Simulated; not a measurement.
**B2O3 (I2_13) at 3 levels of theory**

One geometry, relaxed with PBE; plane waves with PAW potentials, scalar-relativistic. No spin polarisation. Gaps are the least over mesh and band path; pressure is positive in compression.

Space group I2_13 (No. 199). a = 6.911 Å, b = 6.911 Å, c = 6.911 Å, α = 90.00°, β = 90.00°, γ = 90.00°
```
atom  site  symmetry       x       y       z
   B    8a       .3.  0.3431  0.3431  0.3431
   O   12b       2..  0.2500  0.2648  0.5000
```

```json
{"level": "PBE", "cutoff (eV)": "420", "k mesh": "6×6×6", "gap (eV)": "6.03", "pressure (GPa)": "0.0"}
{"level": "r2SCAN", "cutoff (eV)": "500", "k mesh": "6×6×6", "gap (eV)": "6.73", "pressure (GPa)": "-2.5"}
{"level": "PBEsol", "cutoff (eV)": "420", "k mesh": "6×6×6", "gap (eV)": "6.05", "pressure (GPa)": "-1.3"}
```

It was reached by relaxing an invented guess, and it needn't be the stable form of this composition.

Time and hardware: 4 of the runs behind this (inputs of 10 atoms) took 14 to 51 s of wall time each, on 4 threads of Arm Neoverse V2. Among them: PBE cell relaxation, 14 s; r2SCAN single point, 51 s. This isn't a like-for-like benchmark. The hosts were shared, and the program was a development build.
